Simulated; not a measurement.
Level of theory: DFT PBE, scalar-relativistic, plane waves, PAW, and for the lanthanide a 4f-in-core norm-conserving potential. All cells share a 690 eV cutoff and Γ-centred k meshes spaced at most about 0.3 Å⁻¹ (about 0.25 or finer for metals, 2π included). No spin polarisation.

Temperature and zero-point effects are left out.

Problem. Order these relaxed structures of HoSbTe3 by energy, lowest first, with the energy over the lowest of them.
A.

```xyz
5
Lattice="6.5086 0.0000 0.0000 -3.2543 5.6366 0.0000 0.0000 0.0000 5.7291" Properties=species:S:1:pos:R:3 pbc="T T T"
Ho    0.0000    0.0000    0.0000
Sb    0.0000    0.0000    2.8646
Te    3.2543    0.0000    2.8646
Te   -1.6271    2.8183    2.8646
Te    1.6271    2.8183    2.8646
```

B.

```xyz
5
Lattice="4.1502 0.0000 0.0000 0.0000 4.1502 0.0000 0.0000 0.0000 9.8086" Properties=species:S:1:pos:R:3 pbc="T T T"
Ho    0.0000    0.0000    4.9043
Sb    0.0000    0.0000    0.0000
Te    2.0751    2.0751    1.5939
Te    2.0751    2.0751    8.2147
Te    2.0751    2.0751    4.9043
```

C.

```xyz
5
Lattice="5.6532 0.0000 0.0000 0.0000 5.6532 0.0000 0.0000 0.0000 5.6532" Properties=species:S:1:pos:R:3 pbc="T T T"
Ho    2.8266    2.8266    2.8266
Sb    0.0000    0.0000    0.0000
Te    2.8266    0.0000    0.0000
Te    0.0000    2.8266    0.0000
Te    0.0000    0.0000    2.8266
```

D.

```xyz
5
Lattice="5.7670 0.0000 0.0000 0.0000 5.7670 0.0000 0.0000 0.0000 5.7670" Properties=species:S:1:pos:R:3 pbc="T T T"
Ho    2.8835    2.8835    2.8835
Sb    0.0000    0.0000    0.0000
Te    0.0000    2.8835    2.8835
Te    2.8835    0.0000    2.8835
Te    2.8835    2.8835    0.0000
```

Solution. B (0 meV/atom), D (105 meV/atom), C (199 meV/atom), A (375 meV/atom). Forms: B P4/mmm; D cubic perovskite type, Pm-3m; C cubic perovskite type, Pm-3m; A P6/mmm. Counting Sb or Te atoms around Ho (for each partner element, those within 1.25 times its shortest distance or 1.15 times the sum of covalent radii, where it is the nearest in units of that sum or under 1.3; the shortest distance is added where it exceeds 1.18 times the sum of covalent radii): B has Ho 4; D has Ho 6; C has Ho 12 from 4.0 Å; A has Ho 2. All come from invented guesses.

These runs have no spin–orbit coupling, which can matter for Sb and Te. Cells relaxed within their symmetry can be saddle points. Some candidate types were left out of the draw beforehand, so a known form may be missing.

The lanthanide is trivalent by construction, without f bands, f moments or other valences.
